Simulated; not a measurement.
Relaxing manganese (diamond)

Method: DFT, PBEsol, plane waves (420 eV) with PAW, scalar-relativistic. (PAW data from PBE, frozen cores regenerated.)

k-point mesh 11×11×11, Fermi-Dirac smearing 0.1 eV, no spin polarisation. Cell and atoms relax.

Starting structure:

```yaml
crystal:
  lattice:
    - [0.0, 2.5125686141, 2.5125686141]
    - [2.5125686141, 0.0, 2.5125686141]
    - [2.5125686141, 2.5125686141, 0.0]
  atoms:
    - { symbol: Mn, position: [0.125, 0.125, 0.125] }
    - { symbol: Mn, position: [0.875, 0.875, 0.875] }
hamiltonian:
  xc: pbesol
  pseudopotentials:
    kind: paw
    paw:
      Mn: "pseudopotentials/Mn.paw"
basis:
  ecutwfc: 420
  fft_grid_basis: typed
kpoints:
  mp_grid: { grid: [11, 11, 11], shift: [0, 0, 0] }
magnetization:
  spin_polarized: false
scf:
  occupations: { method: fermi_dirac, width: 0.1 }
relax:
  max_steps: 60
  f_tol: 0.01
  cell: {}
```

**Question.** The pressure at the start is -11.5 GPa. By how much does the volume change?

**Answer.** From 15.86 to 14.56 Å³ per atom, -8.2 %. The final cell has a = 4.883 Å.

**Question.** How much energy does the relaxation gain?

**Answer.** 50.7 meV per atom.

Spin polarisation is off here; a magnetic state may lie lower.

The PBEsol relaxation behind this (2 atoms in its input) took 4.4 s on 2 threads (processor not recorded). The program was a development build.
